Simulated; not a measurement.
Runs of the program on CuS. Symmetry: F-43m, No. 216, cubic system. Conventional cell: a = 5.638 Å, b = 5.638 Å, c = 5.638 Å, α = 90.00°, β = 90.00°, γ = 90.00°. Cu (site symmetry -43m) is surrounded by 4 S at 2.44 Å. S (site symmetry -43m) is surrounded by 4 Cu at 2.44 Å. Measurements of this composition are mostly on another form, of space group No. 194.

| level | spin | U | fixed moment (μB) | cutoff (eV) | pressure (GPa) | moment (μB) |
| --- | --- | --- | --- | --- | --- | --- |
| PBE+U | collinear, program default start | Cu d U = 5 eV | - | 420 | -9.9 | (b) |
| r2SCAN+U | collinear, ferromagnetic start | Cu d U = 3 eV | 2 | 500 | -4.6 | 2.00 |
| PBE+U | collinear, ferromagnetic start | Cu d U = 5 eV | 2 | 420 | -1.7 | 2.00 |
| r2SCAN+U | collinear, program default start | Cu d U = 4 eV | 0 | 500 | (a) | 0.00 |
| PBE+U | collinear, ferromagnetic start | Cu d U = 4 eV | 4 | 420 | 11.2 | 4.00 |

Alike in all rows: task single point; potentials or basis built-in PAW; cell as given; k mesh 6 × 6 × 6; smearing gaussian 0.05 eV.

Fill in the values left out.

(a) -12.3; (b) 0.15.

Caveats: the magnetic or orbital state may not be the lowest; the total moment is fixed, so each spin has its own Fermi level (some runs); the thresholds are loose for stress (some runs); a cell with one magnetic atom can't hold antiferromagnetic order, which such compounds often take (some runs); the PAW data sets come from PBE, with cores solved anew for the run's functional, which leaves a small shift of forces and pressure (some runs).

Wall-clock times with 2 atoms in the input: PBE+U single point (3 runs), 2 to 2.1 s each; r2SCAN+U single point (2 runs), 4.6 to 6.9 s each. They ran on 2 threads of Arm Neoverse V2. Launch command: `dft run input.yaml --threads 2 --pin off --max-ram 5632MiB --backend cpu --events-out ev --progress --plain --runs-dir out`. This isn't a like-for-like benchmark. The hosts were shared, so the times are rough. The program was a development build.
